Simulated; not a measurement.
# ScAl2N3: further runs on a relaxed guess

Aim: for this structure of ScAl2N3, see whether it has a gap, which orbitals make up the states near it and how charge is shared.

Program: an electronic-structure code. Level of theory: DFT PBE, scalar-relativistic, plane waves, PAW. These are calculated values, not measurements.

**1. The starting structure**

Symmetry: P3m1, No. 156, trigonal system. The conventional cell has a = 3.216 Å, b = 3.216 Å, c = 8.002 Å, α = 90.00°, β = 90.00°, γ = 120.00°. Around Sc (site symmetry 3m) lie 4 N at 2.03 to 2.15 Å. Al (site symmetry 3m) is surrounded by 4 N at 1.90 to 1.95 Å. Al (site symmetry 3m) has 4 N at 1.91 to 1.95 Å as nearest neighbours. N (site symmetry 3m) has 4 Al at 1.91 to 1.95 Å as nearest neighbours. N (site symmetry 3m) is surrounded by 3 Al at 1.95 Å and 1 Sc at 2.15 Å. N (site symmetry 3m) has 1 Al at 1.90 Å and 3 Sc at 2.03 Å as nearest neighbours.

Structure file:

```
CELL_PARAMETERS angstrom
3.21569 0.00000 0.00000
-1.60785 2.78487 0.00000
0.00000 0.00000 8.00225
ATOMIC_POSITIONS crystal
Sc 0.33333 0.66667 0.66704
Al 0.00000 0.00000 0.00810
Al 0.66667 0.33333 0.32240
N 0.66667 0.33333 0.08339
N 0.33333 0.66667 0.39882
N 0.00000 0.00000 0.77026
```

The cell was relaxed beforehand at this level, from a generated guess; it is a trial structure. At a tolerance of 0.02 Å it has space group P3m1 (No. 156); it has 11.94 Å³/atom, an uncorrected energy of -1.34 eV/atom over the elements.

**2. Electronic structure at the relaxed geometry**

Input file input.yaml:

```yaml
crystal:
  lattice:
    - [3.2156940082, 0.0, 0.0]
    - [-1.6078470041, 2.7848727019, 0.0]
    - [0.0, 0.0, 8.0022546913]
  atoms:
    - { symbol: Sc, position: [0.3333333333, 0.6666666667, 0.667036122] }
    - { symbol: Al, position: [0.0, 0.0, 0.0080989878] }
    - { symbol: Al, position: [0.6666666667, 0.3333333333, 0.3223967577] }
    - { symbol: "N", position: [0.6666666667, 0.3333333333, 0.08338886] }
    - { symbol: "N", position: [0.3333333333, 0.6666666667, 0.3988153081] }
    - { symbol: "N", position: [0.0, 0.0, 0.7702639643] }
basis:
  ecutwfc: 420
kpoints:
  mp_grid: { grid: [12, 12, 4] }
  band_path:
    path:
      - [[0.0, 0.0, 0.0], [0.5, 0.0, 0.0], [0.33333333, 0.33333333, 0.0], [0.0, 0.0, 0.0], [0.0, 0.0, 0.5], [0.5, 0.0, 0.5], [0.33333333, 0.33333333, 0.5], [0.0, 0.0, 0.5]]
      - [[0.5, 0.0, 0.5], [0.5, 0.0, 0.0]]
      - [[0.33333333, 0.33333333, 0.5], [0.33333333, 0.33333333, 0.0]]
    npoints: 14
hamiltonian:
  xc: pbe
scf:
  occupations: { method: gaussian, width: 0.02 }
  n_extra_bands: 15
output:
  forces: true
  stress: true
  eigenvalues: true
  populations: true
  dos: { projected: true, de: 0.02, nscf_kmesh: { grid: [18, 18, 6] } }
  bader: true
  write_density: true
  write_potential: true
  elf: true
  volumetric_format: npy
```

Run with:

```
$ dft run input.yaml --threads 1 --pin off --max-ram 2560MiB --backend cpu --events-out ev --progress --plain --runs-dir out
```

Output:

```text
Warning: RAYON_NUM_THREADS=1 ignored (pool sized by the plan → 1); use --threads N
scf.n_extra_bands = 15 over 16 filled bands (N_el = 32.0): the run solves 31 bands
Engine: dft, x86_64-unknown-linux-gnu
Pseudopotentials: kind: paw
Pseudopotential: Sc, paw, valence charge 11, recommended cutoff 420 eV (normal), Sc.paw
Pseudopotential: Al, paw, valence charge 3, recommended cutoff 420 eV (normal), Al.paw
Pseudopotential: N, paw, valence charge 5, recommended cutoff 420 eV (normal), N.paw
Functional definition: PBE
  parameter kappa = 0.804
  parameter beta = 0.06672455060314922
  exchange = pbe_x(kappa = kappa, mu = beta*pi^2/3)
  correlation = pbe_c(beta = beta)
Crystal: 6 atoms, lattice volume = 71.663 Å³
Basis set: ecut = 420 eV, 1443 PW (Γ), exchange–correlation on 48×48×108 points (8 copies of the dense FFT grid, shifted against one another)
Bands: 31, of which v1, the nominal top of the filled ones, is band 16 counted from 1 (15 counted from 0)
Symmetry: 6 space group operations
Space group: P3m1 (ITA 156), of the structure as read, at distance tolerance 4.2e-5 Å
k-points: 69 of 576 (time reversal used)
Non-local potential: Sc, projectors of the file, l = 0: 3, l = 1: 2, l = 2: 3, l = 3: 1
Non-local potential: Al, projectors of the file, l = 0: 2, l = 1: 2, l = 2: 1
Non-local potential: N, projectors of the file, l = 0: 2, l = 1: 2, l = 2: 1
PAW form: soft (Blöchl's): semilocal exchange-correlation on the pseudo side does not see the compensation charge
PAW one-centre angular grid: Sc, 590 points (default); XC on 64 Gauss nodes
PAW one-centre angular grid: Al, 110 points (default); XC on 64 Gauss nodes
PAW one-centre angular grid: N, 110 points (default); XC on 64 Gauss nodes
Initial density: superposition of atomic densities (neutral atoms: chi_scale 0, normalization atom), corrected by the library's trained network
Initial wavefunctions: pseudopotential atomic-orbital guess
Functional: x = pbe(κ = 0.804, μ = 0.2195149727645171), c = pbe(β = 0.06672455060314922)
SCF iter   1: F=—  HF=-4370.909841 eV  |F-HF|=—  |Δ(HF+E_count)|=         —  Δρ=2.96e-3  dr2=2.50e-2  ethr=1.77e-3  ⟨swp⟩=5.8  Hψ=10563  notcnv=0  defer=28
preconditioner: auto → none  [insulator: Δε(μ)=2.956 eV  Ē_g=13.342 eV  σ=0.020 eV  W_gap=1.00  n_scr=12 (ndim 8)  ℏωp=21.5 eV  f_vac=0.000  D(μ)=0.00/eV (n_scr^D=0)  ε∞_Penn≈3.6]
SCF iter   2: F=—  HF=-4370.905513 eV  |F-HF|=—  |Δ(HF+E_count)|=   4.33e-3  Δρ=1.66e-3  dr2=4.68e-3  ethr=7.82e-5  ⟨swp⟩=1.8  Hψ=2823  notcnv=0  defer=558
SCF iter   3: F=—  HF=-4370.904606 eV  |F-HF|=—  |Δ(HF+E_count)|=   9.07e-4  Δρ=5.44e-4  dr2=7.24e-4  ethr=1.46e-5  ⟨swp⟩=2.7  Hψ=2748  notcnv=0  defer=614
SCF iter   4: F=—  HF=-4370.904455 eV  |F-HF|=—  |Δ(HF+E_count)|=   1.52e-4  Δρ=1.56e-4  dr2=1.55e-5  ethr=2.26e-6  ⟨swp⟩=2.1  Hψ=2093  notcnv=0  defer=614
SCF iter   5: F=—  HF=-4370.904654 eV  |F-HF|=—  |Δ(HF+E_count)|=   1.99e-4  Δρ=4.95e-5  dr2=2.05e-6  ethr=4.86e-8  ⟨swp⟩=2.0  Hψ=2516  notcnv=0  defer=614
SCF iter   6: F=-4370.904653 eV  HF=-4370.904653 eV  |F-HF|=1.18e-8  |Δ(HF+E_count)|=   2.94e-7  Δρ=1.49e-5  dr2=9.25e-8  ethr=3.13e-10  ⟨swp⟩=10.2  Hψ=14335  notcnv=0
SCF 1 converged in 6 iterations: F = -4370.904653 eV  dr2 = 9.25e-8
NSCF: frozen V_eff on 129 k-points
NSCF: frozen V_eff on 202 k-points
SCF converged after 6 iterations
Free energy (F): -4370.904653 eV
Harris-Foulkes:  -4370.904653 eV  (|F-HF|=1.18e-8)
Internal energy: -4370.904653 eV  (E = F + TS)
E sigma→0 (E₀):  -4370.904653 eV
Fermi energy:    8.717688 eV
--- Per-component energies (eV) ---
  E_band       = -121.780336
  E_kinetic    = 710.274551
  E_local      = -1817.057280  (includes V_loc(G=0)·N_el)
  E_nonlocal   = 236.939614
  E_hartree    = 675.406626
  E_xc         = -368.834012
  E_vxc        = -422.500460  (∫ρ·V_xc dr)
  E_paw        = -2271.899727  (= ΣΔE_a)
  E_vpaw       = -180.247487  (= ΣTr[D̂ρ^β])
  E_aug_tail   = 0.000304  (compensation charges beyond the density's cutoff)
  E_ewald      = -1535.734728
  E_smearing   = -0.000000  (= −TS)
  E_closure    = 0.000000  (closes the sum)
  Σ components = -4370.904653   (vs F -4370.904653, Δ=0.00e0)
--- Forces (eV/Å), atoms counted from 1 ---
  atom   1  Sc     0.00000000    -0.00000000     0.00080525
  atom   2  Al    -0.00000000    -0.00000000     0.00240796
  atom   3  Al     0.00000000    -0.00000000     0.00338552
  atom   4  N      0.00000000     0.00000000    -0.00320441
  atom   5  N      0.00000000     0.00000000    -0.00154342
  atom   6  N      0.00000000     0.00000000    -0.00199746
  max |Σ_I F_I| component: 1.47e-4 eV/Å
--- Stress (GPa, compression-positive) ---
       -0.007286      -0.000000       0.000000
       -0.000000      -0.007286       0.000000
        0.000000       0.000000       0.007329
  P = ⅓ Tr σ = -0.0024 GPa (-0.024 kbar)
--- Band table (eV; the first three rows and the last of 69) ---
  k-point 0: bands = ["-39.5151", "-18.2787", "-18.0536", "-18.0536", "-6.7977", "-5.5829", "-4.8407", "2.8703", "4.4585", "6.1930", "6.1930", "6.8399", "6.9058", "6.9058", "7.1251", "7.1251", "10.6969", "12.4766", "12.4766", "12.9126", "14.3861", "14.9899", "15.1818", "15.1818", "17.7152", "17.8392", "18.1230", "18.1230", "19.1580", "19.1580", "20.6142"]
  k-point 1: bands = ["-39.5151", "-18.2787", "-18.0536", "-18.0536", "-6.7538", "-5.7253", "-4.7326", "2.7971", "4.6243", "6.1993", "6.1993", "6.6352", "6.8669", "6.8669", "7.1590", "7.1590", "11.0434", "12.4776", "12.4776", "12.6020", "14.4484", "14.9585", "15.1690", "15.1690", "17.3718", "18.1848", "18.1848", "18.4824", "19.0692", "19.0692", "20.2492"]
  k-point 2: bands = ["-39.5151", "-18.2787", "-18.0535", "-18.0535", "-6.7017", "-5.8540", "-4.6463", "2.7313", "4.8065", "6.2062", "6.2062", "6.4164", "6.8349", "6.8349", "7.1859", "7.1859", "11.6360", "12.0447", "12.4787", "12.4787", "14.5157", "14.9102", "15.1562", "15.1562", "17.2564", "18.2658", "18.2658", "18.9596", "18.9596", "19.3441", "19.4373"]
  k-point 68: bands = ["-39.4453", "-18.4908", "-18.3520", "-18.1647", "-4.9808", "-4.5728", "-4.2237", "3.0085", "3.3860", "3.7359", "4.4944", "4.8951", "5.7430", "6.5886", "6.6650", "6.7461", "10.3370", "11.8481", "12.2621", "13.4238", "13.7093", "15.2699", "15.9423", "16.9141", "17.7663", "17.8474", "17.9553", "18.5595", "19.3890", "20.1703", "21.0943"]
--- Löwdin populations: 6 sites ---
  site symbol       q [e]
     0     Sc     10.0328
     1     Al      1.9813
     2     Al      2.0368
     3      N      5.9914
     4      N      5.9591
     5      N      5.8293
  spilling = 0.005285 (of n_electrons = 32.000000)
--- Bader charges: 6 sites ---
  site symbol  charge [e]  shift [e]
     0     Sc      1.7660     0.0022
     1     Al      2.4077     0.0010
     2     Al      2.3959     0.0009
     3      N     -2.4026     0.0010
     4      N     -2.2812     0.0004
     5      N     -1.8858     0.0016
  estimated error of the sums over rays = 5.1e-4 e
```

Run time: 69 s. Hardware: 1 thread of Intel Xeon 6975P-C (Granite Rapids), shared host; peak memory 0.53 GiB.

Site by site:

```csv
atom,Löwdin electrons,Bader charge (e),Bader volume (Å³)
Sc1,10.03,+1.77,9.9
Al2,1.98,+2.41,4.4
Al3,2.04,+2.40,4.4
N4,5.99,-2.40,18.3
N5,5.96,-2.28,18.7
N6,5.83,-1.89,16.0
```

The Löwdin counts miss 0.17 of the 32 electrons, which the atomic orbitals do not span, so they are no charges.

bands.tsv at the labelled points (eV, zero at the valence-band top; the bands nearest the gap):

| point | band 13 | band 14 | band 15 | band 16 | band 17 | band 18 | band 19 | band 20 |
| --- | --- | --- | --- | --- | --- | --- | --- | --- |
| Γ | -0.34 | -0.34 | -0.12 | -0.12 | 3.45 | 5.23 | 5.23 | 5.66 |
| M | -1.04 | -1.01 | -0.46 | -0.13 | 2.94 | 4.65 | 5.50 | 6.09 |
| K | -1.23 | -1.18 | -0.85 | 0.00 | 3.12 | 4.27 | 5.37 | 6.20 |
| Γ | -0.34 | -0.34 | -0.12 | -0.12 | 3.45 | 5.23 | 5.23 | 5.66 |
| A | -0.42 | -0.42 | -0.06 | -0.06 | 4.39 | 4.79 | 5.23 | 5.23 |
| L | -1.21 | -0.76 | -0.40 | -0.31 | 3.36 | 4.06 | 5.20 | 6.12 |
| H | -1.51 | -0.66 | -0.58 | -0.50 | 3.09 | 4.60 | 5.01 | 6.17 |
| A | -0.42 | -0.42 | -0.06 | -0.06 | 4.39 | 4.79 | 5.23 | 5.23 |
| L | -1.21 | -0.76 | -0.40 | -0.31 | 3.36 | 4.06 | 5.20 | 6.12 |
| M | -1.04 | -1.01 | -0.46 | -0.13 | 2.94 | 4.65 | 5.50 | 6.09 |
| H | -1.51 | -0.66 | -0.58 | -0.50 | 3.09 | 4.60 | 5.01 | 6.17 |
| K | -1.23 | -1.18 | -0.85 | 0.00 | 3.12 | 4.27 | 5.37 | 6.20 |

Highest filled and lowest empty level along the path:

```
distance (1/Å)  highest filled (eV)  lowest empty (eV)
          0.00                -0.12               3.45
          0.32                -0.18               4.44
          0.64                -0.22               3.53
          0.97                -0.15               2.97
          1.22                -0.14               2.97
          1.41                -0.10               3.15
          1.59                -0.03               3.17
          1.78                 0.00               3.12
          2.15                -0.11               3.32
          2.52                -0.27               4.06
          2.90                -0.16               3.88
          3.14                -0.12               3.48
          3.25                -0.10               3.71
          3.36                -0.07               4.08
          3.47                -0.06               4.39
          3.80                -0.18               4.55
          4.12                -0.23               3.75
          4.44                -0.33               3.41
          4.70                -0.32               3.38
          4.88                -0.36               3.37
          5.07                -0.43               3.19
          5.25                -0.50               3.09
          5.63                -0.27               3.41
          6.00                -0.20               4.11
          6.37                -0.11               4.57
          6.58                -0.31               3.35
          6.70                -0.25               3.20
          6.81                -0.17               3.02
          6.92                -0.13               2.94
          7.01                -0.41               3.09
          7.12                -0.19               3.10
          7.23                -0.05               3.11
          7.34                 0.00               3.12
```

Counts of states by energy window (eV from the valence-band top), total and by projection:

| from | to | total | Sc 3d | Al 3p | N 2p |
| --- | --- | --- | --- | --- | --- |
| -5 | -4 | 2.41 | 0.10 | 0.32 | 1.47 |
| -4 | -3 | 1.56 | 0.08 | 0.20 | 0.99 |
| -3 | -2 | 2.99 | 0.25 | 0.44 | 2.00 |
| -2 | -1 | 5.12 | 0.51 | 0.49 | 3.84 |
| -1 | 0 | 5.92 | 0.54 | 0.24 | 4.93 |
| 0 | 1 | 0.01 | 0.00 | 0.00 | 0.01 |
| 1 | 2 | 0.00 | 0.00 | 0.00 | 0.00 |
| 2 | 3 | 0.02 | 0.01 | 0.01 | 0.00 |
| 3 | 4 | 1.58 | 0.99 | 0.18 | 0.18 |
| 4 | 5 | 2.35 | 1.45 | 0.26 | 0.29 |
| 5 | 6 | 2.95 | 1.73 | 0.44 | 0.34 |
| 6 | 7 | 2.89 | 1.22 | 0.63 | 0.49 |
| 7 | 8 | 2.77 | 1.35 | 0.36 | 0.37 |

Below -5 eV lie 14 or so more states.

Density in a lattice plane of the grid's cell (edges 3.22 and 8.00 Å, at 0.000 of the third edge), which holds Al and N.

Ten even steps from '0' (0.04 e/Å³) to '9' (3.56 e/Å³):
```
0000000000
1100000001
4310000013
9731000137
9831000138
5320000023
1100010001
0000000000
0000000000
0000000000
0000010000
0000111000
0000111000
0000000000
0000000000
0000000000
0000000000
0000111000
0000111000
0000000000
```
Columns run along the first of these edges and rows up along the second, over one cell in 10 and 20 even steps from the bottom left corner. Atoms in the plane (fractional): Al at (0.00, 0.01), N at (0.00, 0.77).

ELF in the same plane.

Ten even steps from ' ' (0.01) to '@' (0.84):
```
    ..::::::::::..  
@@@@**::..  ..::**@@
@@@@@@**..  ..**@@@@
--##@@##::  ::##@@##
..**@@**..  ..**@@**
@@@@%%--..::..--%%@@
%%%%==..::==::..==%%
==--..    ..    ..--
          ..        
    ..--++**++--..  
    ::++%%%%%%++::  
    --**@@@@@@##--  
  ..--##@@@@@@##--..
    ::==**##**==::  
    ....::::::....  
    ..::::--::::..  
....--++++**++++--..
  ..++##########++..
    ==%%%%%%%%%%==  
    ..**######**..  
```
Columns run along the first of these edges and rows up along the second, over one cell in 10 and 20 even steps from the bottom left corner. Atoms in the plane (fractional): Al at (0.00, 0.01), N at (0.00, 0.77).

Both are smooth fields of the valence electrons: close to the nuclei they are not physical.

Maxima of ELF outside the ion cores: 0.88 on the N–Al line, 0.8 Å from N; 0.85 beside N, off the lines to its neighbours, 0.7 Å from N; 0.84 in the shell around N, 0.7 Å from N.

**3. Outcome**

| quantity | value |
| --- | --- |
| gap | 2.94 eV, indirect on the path |
| Bader charges | Sc +1.77, Al +2.40 to +2.41, N -2.40 to -1.89 e |

**Reading.** The gap is 2.94 eV, with the valence top at K and the conduction bottom at M on the path. Of the projected weight, the top eV of the valence band is N 2p (85 %), and the lowest eV of the conduction band Sc 3d (68 %) and Al 3p (13 %). Bader charges reach 2.4 e, yet ELF peaks on the N–Al line (0.88): the bond is polar, with a covalent part.
